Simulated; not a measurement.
Level of theory: DFT PBE, scalar-relativistic, plane waves, PAW, and for the lanthanide a 4f-in-core norm-conserving potential. All cells share a 690 eV cutoff and Γ-centred k meshes spaced about 0.3 Å⁻¹ or finer (0.25 for metals, 2π included). No spin polarisation in the final relaxations.

All energies are static (0 K, no zero-point motion). All come from trial cells, and lower structures may exist.

Question: Order these relaxed structures of Tb₅O by energy, lowest first, with the energy over the lowest of them.
A.

```
CELL_PARAMETERS angstrom
3.16399 1.82673 5.37782
-3.16399 1.82673 5.37782
0.00000 -3.65346 5.37782
ATOMIC_POSITIONS crystal
Tb 0.65989 0.65989 0.65989
Tb 0.34011 0.34011 0.34011
Tb 0.15039 0.84961 0.50000
Tb 0.50000 0.15039 0.84961
Tb 0.84961 0.50000 0.15039
O 0.50000 0.50000 0.50000
```

B.

```
CELL_PARAMETERS angstrom
6.40033 0.00000 0.00000
-3.20017 5.54285 0.00000
0.00000 0.00000 5.16291
ATOMIC_POSITIONS crystal
Tb 0.01807 0.34823 0.00000
Tb 0.65177 0.66984 0.00000
Tb 0.33016 0.98193 0.00000
Tb 0.00000 0.00000 0.50000
Tb 0.66667 0.33333 0.50000
O 0.66667 0.33333 0.00000
```

C.

```
CELL_PARAMETERS angstrom
3.07796 -7.98561 0.00000
3.07796 7.98561 0.00000
0.00000 0.00000 3.36677
ATOMIC_POSITIONS crystal
Tb 0.10285 0.89715 0.50000
Tb 0.69742 0.30258 0.00000
Tb 0.89715 0.10285 0.50000
Tb 0.30258 0.69742 0.00000
Tb 0.50000 0.50000 0.50000
O 0.00000 0.00000 0.00000
```

D.

```
CELL_PARAMETERS angstrom
3.28684 0.00000 0.00000
0.00000 3.28684 0.00000
0.00000 0.00000 14.04807
ATOMIC_POSITIONS crystal
Tb 0.50000 0.50000 0.30644
Tb 0.50000 0.50000 0.69356
Tb 0.00000 0.00000 0.10963
Tb 0.00000 0.00000 0.89037
Tb 0.00000 0.00000 0.50000
O 0.50000 0.50000 0.00000
```

Answer: C (0 meV/atom), B (40 meV/atom), A (63 meV/atom), D (110 meV/atom). Forms: C Cmmm; B P-6; A R32; D P4/mmm. Counting Tb atoms around O (those within 1.25 times the shortest such distance or 1.15 times the sum of covalent radii; a plus sign parts nearer from farther groups): C has O 4; B has O 3+2; A has O 3+2; D has O 8.

With atoms moved at random, Cmmm (by 255 meV/atom) fell into a lower structure. Without a clear test, and held by symmetry: P-6, R32 and P4/mmm. Some candidate types were left out of the draw beforehand, so a known form may be missing.

The lanthanide is trivalent by construction, without f bands, f moments or other valences.

Time and hardware: 8 of the runs behind this (PBE cell relaxation; inputs of 6 atoms) took 61 s to 3.8 min of wall time each (median 2.9 min), on one thread of Intel Xeon Platinum 8375C (Ice Lake). Launch command: `dft run input.yaml --threads 1 --pin off --max-ram 2816MiB --backend cpu --events-out ev --progress --plain --runs-dir out`. The hosts were shared with other jobs. The program was a development build.
